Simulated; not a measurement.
## SbO4: from a guess to a relaxed structure

Theory: DFT PBE, scalar-relativistic, plane waves, PAW. Cutoff 420 eV, Gaussian smearing, Γ-centred meshes. Cell and atoms relax first on a coarse mesh, the cell is then made exact in the group found at 0.06 to 0.08 Å, and last on a converged mesh; the steps can't lower the symmetry of their start. No spin polarisation.

This trial cell of SbO4 was written down by chemical analogy (P-3m1, No. 164). Its size is a guess.

```cif
data_structure
_symmetry_space_group_name_H-M 'P-3m1'
_symmetry_Int_Tables_number 164
_cell_length_a 3.2000
_cell_length_b 3.2000
_cell_length_c 7.1000
_cell_angle_alpha 90.000
_cell_angle_beta 90.000
_cell_angle_gamma 120.000
_cell_volume 62.96
loop_
_atom_site_label
_atom_site_type_symbol
_atom_site_symmetry_multiplicity
_atom_site_Wyckoff_symbol
_atom_site_fract_x
_atom_site_fract_y
_atom_site_fract_z
_atom_site_occupancy
Sb1 Sb 1 a 0.00000 0.00000 0.00000 1
O1 O 2 c 0.00000 0.00000 0.40700 1
O2 O 2 d 0.66667 0.33333 0.86000 1
```

Energies over the elements count from the elements' standard structures at the same level (O₂ as a molecule), with no fitted energy shifts.

**Question.** Where does the relaxation end?

**Answer.** The symmetry stays P-3m1 (No. 164). The volume per atom grows by 48.7 %, from 12.6 to 18.7 Å³. The shortest distance goes from 1.32 Å (O–O) to 1.22 Å (O–O). The ratio c/a of the conventional cell changes by a factor of 1.27. Conventional cell: a = 3.371 Å, c = 9.517 Å. Sb is surrounded by 6 O at 2.17 Å; around O on its first site lies 1 O at 1.22 Å; around O on its second site lie 3 Sb at 2.17 Å.

```
Sb O
1.0
     3.37087    0.00000    0.00000
    -1.68543    2.91925    0.00000
     0.00000    0.00000    9.51684
Sb O
1 4
Direct
  0.00000 0.00000 0.00000
  0.00000 0.00000 0.43578
  0.00000 0.00000 0.56422
  0.66667 0.33333 0.89870
  0.33333 0.66667 0.10130
```

**Question.** How does it come out in energy, and is it a metal?

**Answer.** The energy over the elements is −0.40 eV/atom and the gap on the 12×12×4 mesh of the 5-atom cell is 0 eV (a metal).

The last run used Gaussian smearing of 0.10 eV. Weakly bound directions are ill-defined at this level, which has no dispersion term. Spin–orbit coupling, which can matter for Sb, is left out. An odd number of electrons in the primitive cell allows no gap without spin; a larger cell or a magnetic state could open one. The cell is a metal run without spin; a magnetic state may lie lower. A structure relaxed within its symmetry needn't be a true minimum. Another cell of the same search, in Pnnm, lies 159 meV/atom lower, so this cell isn't the stable form at this level.

Cost: 4 of the runs behind this (PBE cell relaxation; inputs of 5 to 10 atoms) took 21 s to 11 min of wall time each, on one thread of Intel Xeon Platinum 8259CL (Skylake/Cascade Lake). Launch command: `dft run input.yaml --threads 1 --pin off --max-ram 2560MiB --backend cpu --events-out ev --progress --plain --runs-dir out`. The hosts were shared, so the times are rough. The program was a development build.
